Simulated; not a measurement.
Stability test of a Be2Sb cell

Computed with DFT PBE, scalar-relativistic, plane waves, PAW. Settings: cutoff 420 eV, Γ-centred mesh 12×12×14 on the computed 3-atom cell, Gaussian smearing of 0.10 eV; no spin polarisation.

The cell below (3 atoms, P6/mmm (No. 191)) is relaxed within its symmetry. It is a trial structure, and others of Be2Sb can lie lower.

```
CELL_PARAMETERS angstrom
3.73839 0.00000 0.00000
-1.86920 3.23754 0.00000
0.00000 0.00000 3.59727
ATOMIC_POSITIONS crystal
Be 0.33333 0.66667 0.50000
Be 0.66667 0.33333 0.50000
Sb 0.00000 0.00000 0.00000
```

For the test a repeat of it with 6 atoms was strained at random by about 1.5 %, the atoms were moved at random (σ = 0.15 Å), and all was relaxed without symmetry on a coarse k mesh with 0.1 eV smearing.

The k mesh leaves about 4 meV/atom of noise in metals. Spin–orbit coupling is left out.

**Question.** What happens?

**Answer.** It doesn't return. The energy falls by 12 meV/atom on that mesh, the volume changes by +2.8 %, and the end has space group P2_1/m (No. 11) at a loose tolerance. Relaxed again on a k mesh of 10×10×6, the new structure lies 15 meV/atom below the first. Space group Pmmn (No. 59), orthorhombic, a = 3.686 Å, b = 6.576 Å, c = 3.706 Å. Be is coordinated by 3 Be at 2.11–2.24 Å; Sb is coordinated by 2 Be at 2.55 Å, 4 Be at 2.73 Å and 4 Be at 2.91 Å.

```cif
data_structure
_symmetry_space_group_name_H-M 'Pmmn:1'
_symmetry_Int_Tables_number 59
_cell_length_a 3.6863
_cell_length_b 6.5761
_cell_length_c 3.7057
_cell_angle_alpha 90.000
_cell_angle_beta 90.000
_cell_angle_gamma 90.000
_cell_volume 89.83
loop_
_atom_site_label
_atom_site_type_symbol
_atom_site_symmetry_multiplicity
_atom_site_Wyckoff_symbol
_atom_site_fract_x
_atom_site_fract_y
_atom_site_fract_z
_atom_site_occupancy
Be1 Be 4 e 0.00000 0.33925 0.06468 1
Sb1 Sb 2 a 0.50000 0.50000 0.60136 1
```

Cost: 4 runs of about 8.5 core-minutes in all, on Intel Xeon Platinum 8259CL (Skylake/Cascade Lake) (shared hosts).